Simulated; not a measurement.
**KGdS₂ in the NaFeO2-type structure**

Level of theory: DFT, PBEsol, scalar-relativistic, collinear spin; plane waves to 420 eV with PAW datasets, 10×10×10 k-mesh, Gaussian smearing of 0.05 eV. The datasets are the program's generated set soft_2.

```
K Gd S
1.0
     2.02087    1.16675    7.23520
    -2.02087    1.16675    7.23520
     0.00000   -2.33350    7.23520
K Gd S
1 1 2
Direct
  0.50000 0.50000 0.50000
  0.00000 0.00000 0.00000
  0.26527 0.26527 0.26527
  0.73473 0.73473 0.73473
```

The start was a prototype's sites filled with these elements; the Crystallography Open Database holds the compound in this structure.

Magnetic state: ferromagnetic, site spin moments Gd 6.89 μB.

Cell and atoms are those of this level's equilibrium.

Path: Γ–T–H2 | H0–L–Γ–S0 | S2–F–Γ, with Γ = (0.000, 0.000, 0.000), T = (0.500, 0.500, 0.500), H2 = (0.816, 0.184, 0.500), H0 = (0.500, -0.184, 0.184), L = (0.500, 0.000, 0.000), S0 = (0.342, -0.342, 0.000), S2 = (0.658, 0.000, 0.342), F = (0.500, 0.000, 0.500) in reciprocal vectors of the calculation's cell.

Q: Is it a metal or an insulator, and if it has a gap, where are the band edges on this path?

A: An insulator with a gap of 1.79 eV on the path, the valence band topping at Γ and the conduction band bottoming at T; the smallest direct gap is 1.81 eV.

Bands as a text map, energy in eV from the Fermi level (dashes), each leg drawn with the same width, + spin up, o spin down, # both:
```
  2.86 |###ooooo#oooo#     o        +o####o +    o          +##
  2.57 |++++++++  oo  +++++ o       o++++ +++++++ o        o#++
  2.29 |++++++++++++++     + o    oo ++++++      + o      o  ++
  2.00 |          +         + oooo  +             + o      ++  
  1.71 |                     +    ++               + o   o+    
  1.43 |ooooooooo             ++++   ooooo          + ooo+   oo
  1.14 |ooooooooooooooooooooooooooooooooooooooooooooo##o#oooooo
  0.86 |ooooooooooooooooooooooooooooooooooooooooooooooo#ooooooo
  0.57 |                                                       
  0.29 |                                                       
  0.00 |-------------------------------------------------------
 -0.29 |                                                       
 -0.57 |                                                       
 -0.86 |++++++                        +++                    ++
 -1.14 |++    +++                   +++++++                 +++
 -1.43 |oo##ooooo#++              +#o#ooo###              +#ooo
 -1.71 |ooo ++  +##o#        +#####o oooooo #      +#######o+oo
 -2.00 |   oo ++oo+# ############o  +      # ######o#o      o  
 -2.29 |     ooo  o#########        o     ##########o      +   
 -2.57 |ooooooooo####o    o##########oooooo +     o#########ooo
 -2.86 |++++++++#    +ooo#+  oooo +oo#++######ooo##o#####o  ##+
 -3.14 |         #  o####o###++++##++     ++++###+++     +##   
 -3.43 |      oo###########       ##      o##o####        ##   
 -3.71 |   o##++           #oo   #  #o   o+  +    #o     #  #  
 -4.00 |###+++++++++++++++++++###+ +++###+++++++++++#####+ ++##
 -4.29 |+++++++++++++++++++++++++++++++++++++++++++++++++++++++
 -4.57 |                                                       
 -4.86 |                                                       
        Γ      T      HH       L       Γ       SS      F      Γ
```

Formal charges K⁺, Gd³⁺, S²⁻ leave Gd³⁺ with an open 4f⁷ shell. A part-filled shell gives a gap only if something splits it: here on each such atom exchange fills one spin channel and leaves the other empty, so the half-filled shell acts almost as a closed one, and the gap is 1.79 eV.

Within 0.6 eV of the edges the projected states are 91 % S 3p at the top of the valence band and 95 % Gd 4f at the bottom of the conduction band. Without a U the empty f levels lie too low, so this edge is partly the functional's doing; with a U it could pass to the Gd d band and the gap widen.

Semilocal functionals without a U place occupied f levels too high and empty ones too low, so gaps that touch them come out too small. These numbers lack spin–orbit coupling. The run wasn't fully tested for a lower electronic state. Site moments are of spin, integrated over atomic spheres. Only parallel moments were tried, so the real magnetic order may be another.

Cost: the run behind this (4 atoms in its input, 2 SCF iterations) took 64 s of wall time on 4 threads (processor not recorded). The program was a development build.
